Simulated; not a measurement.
All numbers below come from DFT PBE, scalar-relativistic, plane waves, PAW. Plane waves to 420 eV, a 12×12×6 mesh through Γ for the 4-atom cell and 0.02 eV Gaussian smearing; no spin polarisation.

Formation energies are uncorrected and count from the elements' standard states at the same level.

**Question.** Propose a candidate for a trigonal narrow-gap semiconductor that holds Ga and 2 more elements, with a gap near 0.5 eV, a formation energy near −0.29 eV/atom and a density near 4.33 g/cm³, in a cell of 4 atoms. Its symmetry should be P3m1 (No. 156).

**Answer.** InGaP2, space group P3m1 (No. 156). In has 4 P at 2.52–2.58 Å; Ga has 4 P at 2.39–2.45 Å; around P on its first site lie 1 Ga at 2.39 Å and 3 In at 2.52 Å; P on its second site is surrounded by 3 Ga at 2.45 Å and 1 In at 2.58 Å.

```cif
data_structure
_symmetry_space_group_name_H-M 'P3m1'
_symmetry_Int_Tables_number 156
_cell_length_a 4.0414
_cell_length_b 4.0414
_cell_length_c 6.6813
_cell_angle_alpha 90.000
_cell_angle_beta 90.000
_cell_angle_gamma 120.000
_cell_volume 94.51
loop_
_atom_site_label
_atom_site_type_symbol
_atom_site_symmetry_multiplicity
_atom_site_Wyckoff_symbol
_atom_site_fract_x
_atom_site_fract_y
_atom_site_fract_z
_atom_site_occupancy
In1 In 1 b 0.33333 0.66667 0.00232 1
Ga1 Ga 1 c 0.66667 0.33333 0.50086 1
P1 P 1 c 0.66667 0.33333 0.85827 1
P2 P 1 b 0.33333 0.66667 0.38856 1
```

- Volume per atom: 23.63 Å³
- Density: 4.33 g/cm³
- Formation energy: −0.294 eV/atom
- Gap on the 12×12×6 mesh of the 4-atom cell: 0.50 eV

The structure comes from a generated guess, relaxed at this level; another structure or a mixture of phases may lie lower. Other answers may fit too; this one was computed.

Kohn–Sham gaps at this level usually fall short of measured ones. The reference form of P is held partly by dispersion forces, which this level lacks. Symmetry constrained the relaxation, so the result can be a saddle point. Another cell of InGaP2 relaxed alike, in P-4m2, lies 19 meV/atom lower, so this cell isn't the stable form at this level.

Wall-clock times with 4 atoms in the input, where recorded: PBE single point, 4.8 s; PBE cell relaxation (3 runs), 26 to 69 s each. They ran on one thread of AMD EPYC 7R43 (Zen 3). Launch command: `dft run input.yaml --threads 1 --pin off --max-ram 2560MiB --backend cpu --events-out ev --progress --plain --runs-dir out`. The times give a sense of scale, and aren't a controlled comparison. The hosts were shared with other jobs. The program was a development build.
